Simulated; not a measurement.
# Si₅As₃ (P-3m1) at 2 levels of theory

One geometry, relaxed with PBE; plane waves with PAW potentials, scalar-relativistic. No spin polarisation. Gaps are the least over mesh and band path; pressure is positive in compression.

```
Si As
1.0
     3.75057    0.00000    0.00000
    -1.87528    3.24809    0.00000
     0.00000    0.00000   32.15896
Si As
10 6
Direct
  0.00000 0.00000 0.03634
  0.00000 0.00000 0.96366
  0.00000 0.00000 0.30528
  0.33333 0.66667 0.33124
  0.33333 0.66667 0.40436
  0.00000 0.00000 0.23217
  0.00000 0.00000 0.69472
  0.66667 0.33333 0.66876
  0.66667 0.33333 0.59564
  0.00000 0.00000 0.76783
  0.66667 0.33333 0.93025
  0.33333 0.66667 0.06975
  0.66667 0.33333 0.19858
  0.66667 0.33333 0.43794
  0.33333 0.66667 0.80142
  0.33333 0.66667 0.56206
```

| level | cutoff (eV) | k mesh | gap (eV) | pressure (GPa) |
| --- | --- | --- | --- | --- |
| PBE | 420 | 12×12×1 | 0.82 | 0.0 |

Task: What comes out on the same cell with r2SCAN?

Result:
```csv
level,cutoff (eV),k mesh,gap (eV),pressure (GPa)
r2SCAN,500,12×12×1,1.06,-1.6
```

The cell holds layers, chains or molecules and no dispersion correction was added, so their binding is poorly described.

It was reached by relaxing an invented guess, and it needn't be the stable form of this composition.

Wall time of the runs with 16 atoms in the input, where recorded: PBE cell relaxation (2 runs), 86 s to 6.4 min each; PBE single point, 4.7 min; r2SCAN single point, 7.2 min. They ran on one thread of Intel Xeon Platinum 8259CL (Skylake/Cascade Lake). This isn't a like-for-like benchmark. The hosts were shared with other jobs. The program was a development build.
